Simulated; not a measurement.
## Formation energy of BaHg

```
Ba Hg
1.0
     4.20464    0.00000    0.00000
     0.00000    4.20464    0.00000
     0.00000    0.00000    4.20464
Ba Hg
1 1
Cartesian
  0.0000 0.0000 0.0000
  2.1023 2.1023 2.1023
```

The cell comes from a relaxation on PAW files under the same functional, begun from a database entry that needn't be the ground state.

All numbers are PBE results (scalar-relativistic) from the program, with a Γ-centred 10×10×10 k mesh, Fermi–Dirac smearing of 0.05 eV, no spin polarisation. Methods: LAPW: all electrons, basis error target 0.5 meV/atom; PAW: frozen-core files, cutoff 420 eV.

The elements are taken as Ba bcc, Hg alpha-Hg, each relaxed on PAW files under the same functional and computed by the same method as the compound; zero-point and thermal terms are left out.

Spin–orbit coupling is left out, which matters for the heavy atoms.

Problem. What is the formation energy by LAPW, and how far do the other methods lie from it?

Solution. -0.549 eV/atom; PAW -0.1 meV/atom. The compound is bound against these elements; other compounds of the system weren't compared.

Problem. Give the LAPW value for one formula unit in kJ/mol.

Solution. -0.549 eV/atom × 2 atoms × 96.485 kJ/(mol·eV) = -105.9 kJ/mol, at zero temperature and without zero-point motion.

Of two timed runs behind this (inputs of 2 atoms), the shorter took 7.7 s of wall time and the longer 33 s, on one thread of Arm Neoverse V1. Launch command: `dft run input.yaml --threads 1 --pin off --max-ram 2048MiB --backend cpu --events-out ev --progress --plain --runs-dir out`. The hosts were shared, and the program was a development build.
